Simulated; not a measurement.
Theory: DFT PBE, scalar-relativistic, plane waves, PAW. All cells share a 420 eV cutoff and Γ-centred k meshes spaced at most about 0.3 Å⁻¹ (about 0.25 or finer for metals, 2π included). Spin is collinear in cells that carry moments; the others ran without spin or lost their moments.

These are static total energies at zero pressure.

Two forms of Y2CrAs4 were relaxed alike.

A. (no moments)

```cif
data_structure
_symmetry_space_group_name_H-M 'Cmmm'
_symmetry_Int_Tables_number 65
_cell_length_a 8.0864
_cell_length_b 11.2408
_cell_length_c 4.0359
_cell_angle_alpha 90.000
_cell_angle_beta 90.000
_cell_angle_gamma 90.000
_cell_volume 366.86
loop_
_atom_site_label
_atom_site_type_symbol
_atom_site_symmetry_multiplicity
_atom_site_Wyckoff_symbol
_atom_site_fract_x
_atom_site_fract_y
_atom_site_fract_z
_atom_site_occupancy
Y1 Y 4 f 0.25000 0.75000 0.50000 1
Cr1 Cr 2 a 0.00000 0.00000 0.00000 1
As1 As 4 h 0.83228 0.00000 0.50000 1
As2 As 4 i 0.50000 0.74003 0.00000 1
```

B. (parallel moments up to 3.0 μB)

```cif
data_structure
_symmetry_space_group_name_H-M 'R-3m:H'
_symmetry_Int_Tables_number 166
_cell_length_a 4.2768
_cell_length_b 4.2768
_cell_length_c 28.1151
_cell_angle_alpha 90.000
_cell_angle_beta 90.000
_cell_angle_gamma 120.000
_cell_volume 445.37
loop_
_atom_site_label
_atom_site_type_symbol
_atom_site_symmetry_multiplicity
_atom_site_Wyckoff_symbol
_atom_site_fract_x
_atom_site_fract_y
_atom_site_fract_z
_atom_site_occupancy
Y1 Y 6 c 0.66667 0.33333 0.76289 1
Cr1 Cr 3 a 0.00000 0.00000 0.00000 1
As1 As 6 c 0.00000 0.00000 0.70565 1
As2 As 6 c 0.00000 0.00000 0.83984 1
```

**Question.** Which would you expect to be lower, and how large is the difference?

**Answer.** B is lower, by 85 meV/atom. A has space group Cmmm (No. 65), 26.2 Å³/atom and no gap on its mesh; B has space group R-3m (No. 166), 21.2 Å³/atom and no gap. Counting As atoms around Cr and Y (those within 1.25 times the shortest such distance or 1.15 times the sum of covalent radii; a plus sign parts nearer from farther groups), A has Y 6, Cr 4+2 and B has Y 9, Cr 6. B holds As–As nets (shortest 2.50 Å); in A the shortest As–As distance is 2.71 Å, near bonding range too. Their magnetic states differ too, which can make part of the margin. The denser one is the lower, and pressure would at first widen the difference. In A, Y is surrounded by 6 As at 2.86–2.89 Å; around Cr lie 4 As at 2.43 Å and 2 As at 2.70 Å; As on a site of symmetry 2mm is surrounded by 2 Cr at 2.43 Å, 1 As at 2.71 Å and 2 Y at 2.89 Å; 1 more site not described. In B, around Y lie 6 As at 2.95–3.05 Å and 3 As at 3.28 Å; Cr has 6 As at 2.70 Å; As on its first site has 3 Cr at 2.70 Å, 3 Y at 2.95 Å and 3 As at 3.30 Å; 1 more site not described. Both come from invented guesses. The lowest form computed is the arrangement of A with parallel moments up to 2.5 μB (Cmmm), 104 meV/atom below it.

The magnetic state reached may not be the lowest. Cells relaxed within their symmetry can be saddle points. Some types were kept out of the candidates beforehand, so the set may lack a known form.
